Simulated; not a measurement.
System: NiF2, 6 atoms in the cell.

```
Ni F
1.0
     4.65000    0.00000    0.00000
     0.00000    4.65000    0.00000
     0.00000    0.00000    3.08400
Ni F
2 4
Direct
  0.00000 0.00000 0.00000
  0.50000 0.50000 0.50000
  0.30400 0.30400 0.00000
  0.69600 0.69600 0.00000
  0.80400 0.19600 0.50000
  0.19600 0.80400 0.50000
```

These are results of HSE06, plane waves, PAW datasets (generated soft set 1), not measurements.

Cutoff 420 eV; exchange singularity: Wigner-Seitz; k-mesh 2×2×3 Γ-centred; fixed occupations; starting moments Ni1 2, Ni2 -2 μB.

As given, the pressure is 1.58 GPa.

```tsv
atom	Fx (eV/Å)	Fy (eV/Å)	Fz (eV/Å)	moment (μB)
Ni1	0.000	0.000	0.000	1.76
Ni2	0.000	0.000	0.000	-1.76
F3	-0.018	-0.018	0.000	-0.03
F4	0.018	0.018	0.000	-0.03
F5	-0.018	0.018	0.000	0.03
F6	0.018	-0.018	0.000	0.03
```
Site moments are counted near each atom and needn't add up to the net moment.

(1) The cell is scaled to 98 % of its volume at fixed fractional coordinates. What happens?

Answers

(1) The pressure rises by 2.72 GPa to 4.30 GPa, a clamped-ion bulk modulus of about 134 GPa at this volume, and the free energy changes by +3.8 meV/atom.

| atom | Fx (eV/Å) | Fy (eV/Å) | Fz (eV/Å) | moment (μB) |
| --- | --- | --- | --- | --- |
| Ni1 | 0.000 | 0.000 | 0.000 | 1.75 |
| Ni2 | 0.000 | 0.000 | 0.000 | -1.75 |
| F3 | -0.046 | -0.046 | 0.000 | -0.03 |
| F4 | 0.046 | 0.046 | 0.000 | -0.03 |
| F5 | -0.046 | 0.046 | 0.000 | 0.03 |
| F6 | 0.046 | -0.046 | 0.000 | 0.03 |
Site moments are counted near each atom and needn't add up to the net moment.

The stress includes the program's correction for the finite plane-wave basis.

The k-mesh is coarse, so these values belong to this mesh and can lie far from the converged ones. With open shells the self-consistent state may not be the lowest one.
